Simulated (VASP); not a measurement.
Cu2Mo:

```
Cu Mo
1.0
    -0.01883    3.40784    3.46700
     3.44215    0.05170    3.39647
     6.92745    6.71777    0.06026
Cu Mo
8 4
Direct
  0.12645 0.13617 0.05397
  0.12521 0.14475 0.57498
  0.56822 0.12797 0.07513
  0.68187 0.10675 0.56145
  0.12358 0.15644 0.32600
  0.09938 0.13154 0.80376
  0.13612 0.60082 0.05374
  0.11172 0.59608 0.57903
  0.53643 0.49527 0.25438
  0.53477 0.49507 0.74066
  0.78439 0.75988 0.34517
  0.73420 0.74554 0.88668
```

The cell was built by a generator and needn't be a form met in nature.

* Program: VASP 6.6.1
* Task: relaxation of cell and atoms
* Functional: PBE
* Potentials or basis: VASP PAW PBE potentials, release 64 (Cu, Mo_sv)
* Cutoff: 520 eV
* k mesh: 4 × 4 × 4
* Occupations: gaussian, width 0.15 eV
* Spin: no spin polarisation

At the start: pressure 4.2 GPa; volume 13.24 Å³/atom.

How do energy, volume and symmetry change on relaxing?

Over 48 steps the energy falls by 190.5 meV/atom and the volume is 13.05 Å³/atom (-1.4 %); space group R-3m (No. 166, to 0.05 Å).

The path:
```
step  energy change (eV)  largest force (eV/Å)  pressure (GPa)  volume (Å³)
   1              0.0000                4.2499            4.24       158.83
   3             -1.4307                1.5218           -6.98       164.54
   5             -1.9210                1.2985            3.34       154.64
   7             -2.1300                0.8226            0.70       156.19
   9             -2.2035                0.3315           -1.98       158.16
  11             -2.2301                0.3013            0.62       155.97
  13             -2.2442                0.2409            0.40       156.21
  15             -2.2532                0.1457           -1.23       157.38
  17             -2.2630                0.1760           -0.43       156.65
  19             -2.2637                0.2241            0.07       156.40
  21             -2.2717                0.1683            0.51       156.09
  23             -2.2729                0.1717            0.57       155.94
  25             -2.2806                0.1159           -0.41       156.99
  27             -2.2844                0.0859           -0.09       156.59
  29             -2.2845                0.0974            0.39       156.50
  31             -2.2857                0.0727            0.02       156.78
  33             -2.2854                0.0389           -0.55       157.16
  35             -2.2862                0.0351           -0.21       156.86
  37             -2.2863                0.0545            0.00       156.60
  39             -2.2863                0.0564           -0.11       156.56
  41             -2.2865                0.0438           -0.12       156.80
  43             -2.2864                0.0519           -0.12       156.76
  45             -2.2864                0.0461           -0.20       156.75
  47             -2.2866                0.0347           -0.09       156.67
  48             -2.2866                0.0294            0.23       156.61
```

Final structure:
```
CELL_PARAMETERS angstrom
0.00181 3.42502 3.42457
3.42629 0.00083 3.42564
6.73545 6.73471 0.11729
ATOMIC_POSITIONS crystal
Cu 0.13154 0.12487 0.06262
Cu 0.12846 0.12493 0.56330
Cu 0.63100 0.12516 0.06281
Cu 0.62915 0.12510 0.56244
Cu 0.13021 0.12399 0.31291
Cu 0.13136 0.12417 0.81288
Cu 0.13052 0.62464 0.06337
Cu 0.12900 0.62454 0.56321
Mo 0.51198 0.50623 0.24037
Mo 0.51104 0.50691 0.74035
Mo 0.74780 0.74313 0.38531
Mo 0.75026 0.74261 0.88541
```

Caveat: the k mesh is coarse (spacing up to 0.40 Å⁻¹), so the values aren't converged.

Cost: the PBE cell relaxation behind this (12 atoms in its input) took 55 min of wall time on 4 MPI ranks of Intel Xeon Platinum 8488C (Sapphire Rapids). The command was `mpirun -np 4 vasp_std > vasp.out`. The host was shared, so the time is rough.
